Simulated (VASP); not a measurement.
A run of VASP 6.6.1 is set up as follows.

POSCAR

```
InP
1.0
    0.0000000000      2.9535690831      2.9535690831
    2.9535690831      0.0000000000      2.9535690831
    2.9535690831      2.9535690831      0.0000000000
In P
1 1
Direct
    0.0000000000      0.0000000000      0.0000000000
    0.7500000000      0.7500000000      0.7500000000
```

Contents of INCAR.step1:

```
PREC = Accurate
ENCUT = 520
ISMEAR = -1
SIGMA = 0.05
LREAL = False
LASPH = True
NELM = 100
NBANDS = 16
GGA = PE
ALGO = Normal
EDIFF = 1E-4
LWAVE = True
LCHARG = False
```

The input INCAR.step2:

```
PREC = Accurate
ENCUT = 520
EDIFF = 1E-6
ISMEAR = -1
SIGMA = 0.05
LREAL = False
LASPH = True
NELM = 100
ALGO = Normal
ISIF = 2
LWAVE = False
LCHARG = False
METAGGA = R2SCAN
LMIXTAU = True
NBANDS = 16
ISTART = 1
```

The input KPOINTS:

```
Automatic mesh
0
Gamma
  8 8 8
```

Potentials or basis: VASP PAW PBE potentials, release 64 (In_d, P).

Command:

```bash
$ cat potpaw_PBE.64/In_d/POTCAR potpaw_PBE.64/P/POTCAR > POTCAR
$ cp INCAR.step1 INCAR
$ mpirun -np 1 vasp_std > vasp.out
$ cp INCAR.step2 INCAR
$ mpirun -np 1 vasp_std > vasp.out
```

Question: Predict the band gap on the k mesh.

Answer: 1.03 eV.

Question: What does it give for the pressure?

Answer: -0.1 GPa.

Caveat: the PAW data sets were made with another functional, which shifts forces and pressure a little; spin-orbit coupling is left out, which moves the levels of the heavy elements.

**Experimental background.**

A printed reference work, data compilation reports, for a bulk crystal of InP at 1.6 K: band gap 1.4236 eV (direct).

Against the measured gap of InP, 1.4236 eV (direct; 1.6 K; a printed reference work, data compilation), the calculated 1.03 eV is off by -0.39 eV. Spin-orbit coupling on In is left out. The value is that of r2SCAN, without temperature or zero-point motion.

The r2SCAN single point behind this (2 atoms in its input) needed 29 s (wall time) on one MPI rank of Intel Xeon 6975P-C (Granite Rapids). The host was shared with other jobs.
